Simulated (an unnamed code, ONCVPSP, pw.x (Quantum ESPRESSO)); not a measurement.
pw.x on fcc Mg: one setting changed

Potential: optimised norm-conserving Vanderbilt (ONCV), ONCVPSP 4.0.1.1 (patched build), PBE; core [Ne], reference 3s2; waves: 3s: rc 2.40 bohr, ncon 4, nbas 9, qcut 2.7 1/bohr, 1 projector; p scattering state at 0.42 Ha: rc 2.25 bohr, ncon 3, nbas 7, qcut 4.3 1/bohr, 2 projectors, debl 2.5 Ha; d scattering state at 0.13 Ha: rc 2.45 bohr, ncon 3, nbas 7, qcut 3.3 1/bohr, 2 projectors, debl 2.2 Ha; local part: polynomial inside 1.50 bohr (lpopt 2, dvloc0 3 Ha); core correction: Teter function, fcfact 3.75, rcfact 1.3.

The reference run (k-mesh 13³, cutoffs 50/200 Ry, Fermi–Dirac 0.01 Ry, mixing_beta 0.4, conv_thr 1e-9, no spin) gives -0.43 GPa at 23.198 Å³/atom, where all-electron LAPW gives -0.07 GPa. This run, with its own iteration cap, changes degauss to 1e-05, a wrong or extreme entry chosen on purpose.

```
&control
  calculation='scf', prefix='x', pseudo_dir='./', outdir='./tmp', tstress=.true., disk_io='none'
/
&system
  ibrav=0, nat=1, ntyp=1, ecutwfc=50, ecutrho=200, nbnd=8,
  occupations='smearing', smearing='fd', degauss=1e-05
/
&electrons
  conv_thr=1e-09, mixing_beta=0.4, electron_maxstep=70
/
ATOMIC_SPECIES
Mg 1.0 Mg.UPF
CELL_PARAMETERS angstrom
  0.00000000 2.26363734 2.26363734
  2.26363734 0.00000000 2.26363734
  2.26363734 2.26363734 0.00000000
ATOMIC_POSITIONS crystal
Mg 0.0000 0.0000 0.0000
K_POINTS automatic
13 13 13 0 0 0
```

```bash
pw.x < Mg.scf.in > Mg.scf.out
```

Task: How does the run end?

Result: It converges in 5 iterations; the free energy moves by +13.6 meV/atom and the pressure by -0.08 GPa. With next to no smearing the run approaches the zero-width result on this mesh, which converges more slowly with k-points.

```
Message from routine setup:
     using ibrav=0 with symmetry is DISCOURAGED, use correct ibrav instead
     lattice parameter (alat)  =       6.0495  a.u.
     unit-cell volume          =     156.5479 (a.u.)^3
     number of electrons       =         2.00
     number of Kohn-Sham states=            8
     kinetic-energy cutoff     =      50.0000  Ry
     charge density cutoff     =     200.0000  Ry
     scf convergence threshold =      1.0E-09
     Exchange-correlation= PBE
     number of k points=    84  Fermi-Dirac smearing, width (Ry)=  0.0000
     iteration #  1     ecut=    50.00 Ry     beta= 0.40
     total energy              =      -1.97812522 Ry
     estimated scf accuracy    <       0.00396717 Ry
     iteration #  2     ecut=    50.00 Ry     beta= 0.40
     total energy              =      -1.97787432 Ry
     estimated scf accuracy    <       0.00138766 Ry
     iteration #  3     ecut=    50.00 Ry     beta= 0.40
     total energy              =      -1.97788642 Ry
     estimated scf accuracy    <       0.00000093 Ry
     iteration #  4     ecut=    50.00 Ry     beta= 0.40
     total energy              =      -1.97788657 Ry
     estimated scf accuracy    <       0.00000010 Ry
     iteration #  5     ecut=    50.00 Ry     beta= 0.40
     the Fermi energy is     3.5043 ev
!    total energy              =      -1.97788657 Ry
     estimated scf accuracy    <          6.2E-10 Ry
     smearing contrib. (-TS)   =      -0.00000010 Ry
     The total energy is F=E-TS. E is the sum of the following terms:
     one-electron contribution =       1.26291466 Ry
     hartree contribution      =       0.00383205 Ry
     xc contribution           =      -1.10099956 Ry
     ewald contribution        =      -2.14363362 Ry
     convergence has been achieved in   5 iterations
          total   stress  (Ry/bohr**3)                   (kbar)     P=       -5.09
     Message from routine punch:
     Nothing written, as per user request (disk_io='none')
```

The run took about 5.8 s on one core of a shared host (Intel(R) Xeon(R) Platinum 8488C, 96 threads, 372 GiB, load 26).

Quantum ESPRESSO was version 7.5.
